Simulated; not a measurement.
All numbers below come from DFT PBE, scalar-relativistic, plane waves, PAW. Settings: cutoff 420 eV, Γ-centred meshes spaced at most about 0.3 Å⁻¹, and about 0.25 Å⁻¹ or finer for metals (2π included), Gaussian smearing. No spin polarisation.

Temperature and zero-point effects are left out.

Two forms of LiTa3O4 were relaxed alike.

A.

```yaml
crystal:
  lattice:
    - [2.89356, 0.00000, 0.00000]
    - [-1.44678, 2.50590, 0.00000]
    - [0.00000, 0.00000, 24.67844]
  atoms:
    - { symbol: Li, position: [0.00000, 0.00000, 0.50000] }
    - { symbol: Li, position: [0.00000, 0.00000, 0.00000] }
    - { symbol: Ta, position: [0.33333, 0.66667, 0.75000] }
    - { symbol: Ta, position: [0.33333, 0.66667, 0.60768] }
    - { symbol: Ta, position: [0.66667, 0.33333, 0.39232] }
    - { symbol: Ta, position: [0.66667, 0.33333, 0.25000] }
    - { symbol: Ta, position: [0.33333, 0.66667, 0.89232] }
    - { symbol: Ta, position: [0.66667, 0.33333, 0.10768] }
    - { symbol: O, position: [0.66667, 0.33333, 0.66122] }
    - { symbol: O, position: [0.66667, 0.33333, 0.83878] }
    - { symbol: O, position: [0.33333, 0.66667, 0.44713] }
    - { symbol: O, position: [0.66667, 0.33333, 0.55287] }
    - { symbol: O, position: [0.33333, 0.66667, 0.33878] }
    - { symbol: O, position: [0.33333, 0.66667, 0.16122] }
    - { symbol: O, position: [0.33333, 0.66667, 0.05287] }
    - { symbol: O, position: [0.66667, 0.33333, 0.94713] }
```

B.

```yaml
crystal:
  lattice:
    - [2.98024, 0.00000, 0.00000]
    - [-1.49012, 2.58097, 0.00000]
    - [0.00000, 0.00000, 12.72016]
  atoms:
    - { symbol: Li, position: [0.00000, 0.00000, 0.75296] }
    - { symbol: Ta, position: [0.00000, 0.00000, 0.27299] }
    - { symbol: Ta, position: [0.33333, 0.66667, 0.00593] }
    - { symbol: Ta, position: [0.33333, 0.66667, 0.54179] }
    - { symbol: O, position: [0.00000, 0.00000, 0.90458] }
    - { symbol: O, position: [0.00000, 0.00000, 0.43062] }
    - { symbol: O, position: [0.33333, 0.66667, 0.68547] }
    - { symbol: O, position: [0.33333, 0.66667, 0.16565] }
```

Question: Which would you expect to be lower, and how large is the difference?

Answer: B is lower, by 22 meV/atom. A has space group P6_3/mmc (No. 194), 11.2 Å³/atom and no gap on its mesh; B has space group P3m1 (No. 156), 12.2 Å³/atom and no gap. Counting O atoms around Li and Ta (those within 1.25 times the shortest such distance or 1.15 times the sum of covalent radii; a plus sign parts nearer from farther groups; a slash parts the counts of unlike sites), A has Li 6, Ta 6 and B has Li 4, Ta 1+3/4. The lower one is the more open, so pressure narrows the difference. In A, Li has 6 O at 2.12 Å, 6 Li at 2.89 Å and 6 Ta at 3.14 Å; Ta on a site of symmetry -6m2 is surrounded by 6 O at 2.76 Å and 6 Ta at 2.89 Å; O on its first site has 3 Ta at 2.13 Å, 1 O at 2.67 Å and 3 Ta at 2.76 Å; 2 more sites not described. In B, Li has 4 O at 1.92–1.93 Å, 6 Li at 2.98 Å and 3 Ta at 3.19 Å; Ta on its first site has 1 O at 2.01 Å, 3 O at 2.20 Å and 6 Ta at 2.98 Å; around O on its first site lie 1 Li at 1.93 Å and 3 Ta at 2.15 Å; 5 more sites not described. Both come from invented guesses. The lowest form computed isn't among them: it has space group P1 (No. 1), 11.4 Å³/atom and lies 8 meV/atom below the best shown.

For metals, differences of a few meV/atom aren't resolved. These runs have no spin–orbit coupling, which can matter for Ta. Cells relaxed within their symmetry can be saddle points. Some candidate types were left out of the draw beforehand, so a known form may be missing.
